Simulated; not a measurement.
The calculation used DFT PBE, scalar-relativistic, plane waves, PAW. The screen uses 420 eV, coarse Γ-centred meshes (up to 0.6 Å⁻¹ on the start cell), Gaussian smearing of 0.2 eV, tolerances of 0.08 eV/Å and 0.8 GPa and 16 steps at most, with the symmetry of each start kept. No spin polarisation. Energies are free energies per atom, good to about 0.1 eV/atom between metallic cells, end volumes are rough, and groups of ends are read at 0.1 Å.

Two unrelaxed guesses for Si6Ge:

A.

```yaml
crystal:
  lattice:
    - [7.52561, 0.00000, 0.00000]
    - [0.00000, 3.46847, 2.09750]
    - [0.00000, -3.46847, 2.09750]
  atoms:
    - { symbol: Si, position: [0.88174, 0.13329, 0.63417] }
    - { symbol: Si, position: [0.11826, 0.63417, 0.13329] }
    - { symbol: Si, position: [0.88174, 0.63417, 0.13329] }
    - { symbol: Si, position: [0.11826, 0.13329, 0.63417] }
    - { symbol: Si, position: [0.50000, 0.35582, 0.10917] }
    - { symbol: Si, position: [0.50000, 0.10917, 0.35582] }
    - { symbol: Ge, position: [0.50000, 0.89146, 0.89146] }
```

B.

```yaml
crystal:
  lattice:
    - [5.55743, 0.00000, 0.00000]
    - [-2.77871, 4.81287, 0.00000]
    - [0.00000, 0.00000, 4.70305]
  atoms:
    - { symbol: Si, position: [0.76325, 0.00000, 0.15277] }
    - { symbol: Si, position: [0.00000, 0.76325, 0.15277] }
    - { symbol: Si, position: [0.23675, 0.23675, 0.15277] }
    - { symbol: Si, position: [0.00000, 0.23675, 0.84723] }
    - { symbol: Si, position: [0.23675, 0.00000, 0.84723] }
    - { symbol: Si, position: [0.76325, 0.76325, 0.84723] }
    - { symbol: Ge, position: [0.00000, 0.00000, 0.50000] }
```

Question: Compare their energies before and after the relaxation.

Answer: As given, B is lower by 1.23 eV/atom. Relaxed, A is lower by 0.16 eV/atom, so the order turns round. A goes from Amm2 at 15.6 Å³/atom to P6/mmm at 18.3 Å³/atom and gains 3.79 eV/atom. B goes from P-31m at 18.0 Å³/atom to P-31m at 17.6 Å³/atom and gains 2.40 eV/atom. The closest pair in A goes from Si–Ge at 1.67 Å to Si–Ge and Si–Si at 2.52 Å. The closest pair in B goes from Si–Si at 1.95 Å to Si–Si at 2.40 Å. At the end: counting Si atoms around Ge (those within 1.25 times the shortest such distance or 1.15 times the sum of covalent radii), A and B both have Ge 6.

Time and hardware: of two of the runs behind this (PBE cell relaxation; inputs of 7 atoms), the shorter took 25 s of wall time and the longer 49 s, on one thread of Intel Xeon Platinum 8488C (Sapphire Rapids). Launch command: `dft run input.yaml --threads 1 --pin off --max-ram 2560MiB --backend cpu --events-out ev --progress --plain --runs-dir out`. The hosts were shared, and the program was a development build.
